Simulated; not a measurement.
# Notes on CuPtI$_{2}$

```
Cu Pt I
1.0
     4.56694    0.03179    0.04135
    -2.25594    3.88530   -0.02022
     0.05245    0.00067    5.77239
Cu Pt I
1 1 2
Direct
  0.97368 0.98683 0.98041
  0.97006 0.95692 0.51112
  0.35593 0.68542 0.26994
  0.66236 0.35198 0.72101
```

The numbers come from plane-wave PAW DFT: r2SCAN, no spin polarisation, 500 eV, 5×5×3 (shifted by 0.5, 0, 0 steps) k points, fermi-dirac occupations (width 0.1 eV). Nothing was relaxed.

**Question.** Metal or insulator?

**Answer.** It is a metal, with about 4 states/eV a cell as the mean within 0.25 eV of the Fermi level, mostly I p (48 %) and Pt d (41 %).

**Question.** How is the charge shared?

**Answer.** Bader charges in e: Cu +0.44, Pt -0.18, I -0.18 to -0.08. In the mean Cu gives up most and Pt takes most.

**Question.** Describe some of the short contacts.

**Answer.** Pt–I at 2.65 Å: least valence density 0.50 e/Å³ and ELF 0.40 there. Cu–Pt at 2.71 Å: least valence density 0.28 e/Å³ and ELF 0.22 there. Cu–I at 2.89 Å: least valence density 0.22 e/Å³ and ELF 0.17 there. Both are smooth PAW fields, read partly inside the augmentation spheres.

**Question.** Where is the largest force?

**Answer.** The largest is on I4: 0.88 eV/Å, components (0.17, -0.33, 0.80). It makes 138° with the line to a nearest neighbour, Pt2 at 2.65 Å, pointing away from it.

Origin: a cell with some sites substituted, so it need not be a known compound. Caveats: many states at the Fermi level without spin polarisation, so a magnetic state may lie lower; the k mesh is coarse if the cell is a metal.

Run time: the run behind this (4 atoms in its input) took 42 s of wall time on 2 threads (processor not recorded). The program was a development build.
